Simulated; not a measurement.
Migration: Be started in the widest void in zincblende BN, 65 atoms, charge +2

These are results of DFT, PBEsol, PAW, plane waves, not measurements.

Command:

```sh
dft run in.yaml --threads 8 --pin off --max-ram 118750MiB --runs-dir r --events-out ev --progress --plain --backend cuda --devices 0, --max-vram 170GiB
```

The input less its lattice and atoms:

```yaml
crystal:
  symmetry: { detect: false }
kpoints:
  mp_grid: { grid: [1, 1, 1], shift: [0.25, 0.25, 0.25] }
hamiltonian:
  xc: pbesol
total_charge: 2
scf:
  occupations: { method: fermi_dirac, width: 0.01 }
neb:
  images: 5
  f_tol: 0.06
  max_iterations: 90
  relax_end_points: true
```

First end, relaxed:

```
B N Be
1.0
     7.21159    0.00000    0.00000
     0.00000    7.21159    0.00000
     0.00000    0.00000    7.21159
B N Be
32 32 1
Direct
  0.99953 0.99927 0.99950
  0.99787 0.99760 0.49990
  0.99787 0.49968 0.99784
  0.99853 0.50203 0.50226
  0.49993 0.99762 0.99784
  0.50229 0.99828 0.50226
  0.50229 0.50203 0.99852
  0.51328 0.51304 0.51323
  0.24775 0.24750 0.99827
  0.23762 0.23735 0.51169
  0.25003 0.75201 0.99789
  0.24803 0.75153 0.50226
  0.75226 0.24978 0.99789
  0.75178 0.24778 0.50226
  0.75057 0.75032 0.99970
  0.75261 0.75236 0.50013
  0.24775 0.99803 0.24773
  0.25003 0.99766 0.75225
  0.23765 0.51147 0.23762
  0.24805 0.50203 0.75175
  0.75228 0.99766 0.25000
  0.75057 0.99947 0.75054
  0.75178 0.50204 0.24800
  0.75261 0.49989 0.75258
  0.99830 0.24750 0.24773
  0.99791 0.24978 0.75225
  0.99792 0.75201 0.25000
  0.99974 0.75032 0.75054
  0.51170 0.23740 0.23762
  0.50229 0.24778 0.75175
  0.50229 0.75153 0.24800
  0.50015 0.75236 0.75258
  0.12495 0.12469 0.12492
  0.12153 0.12128 0.62931
  0.12154 0.62907 0.12151
  0.12519 0.62544 0.62566
  0.62932 0.12129 0.12151
  0.62569 0.12492 0.62566
  0.62569 0.62544 0.12516
  0.62979 0.62953 0.62976
  0.37516 0.37491 0.12495
  0.37565 0.37540 0.62569
  0.37541 0.87509 0.12526
  0.37548 0.87522 0.62552
  0.87535 0.37515 0.12526
  0.87548 0.37522 0.62552
  0.87538 0.87513 0.12528
  0.87552 0.87526 0.62553
  0.37516 0.12472 0.37515
  0.37541 0.12503 0.87533
  0.37566 0.62545 0.37563
  0.37548 0.62530 0.87545
  0.87535 0.12503 0.37538
  0.87538 0.12506 0.87535
  0.87547 0.62530 0.37544
  0.87552 0.62531 0.87549
  0.12498 0.37491 0.37513
  0.12528 0.37516 0.87533
  0.12528 0.87511 0.37538
  0.12531 0.87513 0.87535
  0.62571 0.37540 0.37563
  0.62555 0.37522 0.87545
  0.62555 0.87522 0.37544
  0.62556 0.87527 0.87549
  0.37598 0.37574 0.37603
```

The last end differs by the jump below and was relaxed too.

Atom 65 (Be) jumps. The converged band:

| image | path length (Å) | energy (eV) | x of the mover (Å) | y (Å) | z (Å) |
| --- | --- | --- | --- | --- | --- |
| 0 | 0.00 | 0.000 | 2.711 | 2.710 | 2.712 |
| 1 | 0.24 | 0.144 | 2.828 | 2.826 | 2.592 |
| 2 | 0.49 | 0.451 | 2.959 | 2.957 | 2.459 |
| 3 | 0.73 | 0.626 | 3.095 | 3.093 | 2.321 |
| 4 | 1.05 | 0.218 | 3.275 | 3.273 | 2.140 |
| 5 | 1.37 | -0.716 | 3.451 | 3.449 | 1.963 |
| 6 | 1.69 | -1.214 | 3.608 | 3.606 | 1.806 |

Highest image (3):

```xyz
65
Lattice="7.2116 0.0000 0.0000 0.0000 7.2116 0.0000 0.0000 0.0000 7.2116" Properties=species:S:1:pos:R:3 pbc="T T T"
B     7.2108    7.2090    7.2020
B     0.0051    0.0032    3.6049
B     7.1905    3.6030    7.1878
B     7.1995    3.6184    3.6206
B     3.6048    7.1886    7.1878
B     3.6203    7.1977    3.6206
B     3.6221    3.6203    7.1814
B     3.6707    3.6688    3.8131
B     1.7762    1.7743    7.1866
B     1.7976    1.7958    3.6112
B     1.8020    5.4249    7.1949
B     1.7790    5.4317    3.6318
B     5.4267    1.8002    7.1949
B     5.4335    1.7771    3.6318
B     5.4147    5.4128    7.2080
B     5.4293    5.4275    3.6091
B     1.7881    7.1952    1.7889
B     1.8042    0.0028    5.4047
B     1.6010    3.6571    1.7400
B     1.7902    3.6182    5.4234
B     5.4332    7.1896    1.8034
B     5.4186    7.2107    5.4100
B     5.4417    3.6212    1.7893
B     5.4351    3.6046    5.4328
B     7.1971    1.7862    1.7889
B     0.0046    1.8024    5.4047
B     7.1915    5.4314    1.8034
B     0.0009    5.4168    5.4100
B     3.6589    1.5991    1.7400
B     3.6201    1.7883    5.4234
B     3.6230    5.4398    1.7893
B     3.6064    5.4333    5.4328
N     0.9004    0.8985    0.8999
N     0.9146    0.9128    4.4999
N     0.8606    4.5416    0.8709
N     0.9024    4.5113    4.5127
N     4.5435    0.8587    0.8709
N     4.5131    0.9006    4.5127
N     4.5083    4.5065    0.9070
N     4.5466    4.5447    4.5569
N     2.6943    2.6925    0.8648
N     2.7198    2.7179    4.5270
N     2.7061    6.3104    0.8984
N     2.7100    6.3142    4.5123
N     6.3122    2.7043    0.8984
N     6.3161    2.7082    4.5123
N     6.3138    6.3120    0.9009
N     6.3219    6.3201    4.5088
N     2.7163    0.8861    2.6954
N     2.7092    0.9002    6.3098
N     2.7002    4.5471    2.7188
N     2.7062    4.5143    6.3143
N     6.3153    0.9012    2.7054
N     6.3208    0.9046    6.3048
N     6.3135    4.5149    2.7093
N     6.3144    4.5123    6.3130
N     0.8879    2.7144    2.6953
N     0.9021    2.7074    6.3098
N     0.9030    6.3134    2.7054
N     0.9064    6.3189    6.3048
N     4.5490    2.6983    2.7188
N     4.5161    2.7044    6.3143
N     4.5168    6.3116    2.7093
N     4.5141    6.3125    6.3130
Be    3.0952    3.0934    2.3212
```

What are the barriers forward and back?

0.626 eV forward and 1.839 eV back, at the single k point (¼, ¼, ¼) without its symmetry partners and without charge corrections. The two differ because the ends are different sites or relaxed into different distortions; from the lower end the barrier is the larger one. The one k point singles out an axis, so the ends can be distorted along it and jumps that symmetry makes equal can differ. The highest image climbed; that it is a first-order saddle isn't proved.

Time: 13 s of wall time on one NVIDIA GB200 with 8 processor threads, on a host shared with other runs; peak host memory 1.8 GiB.
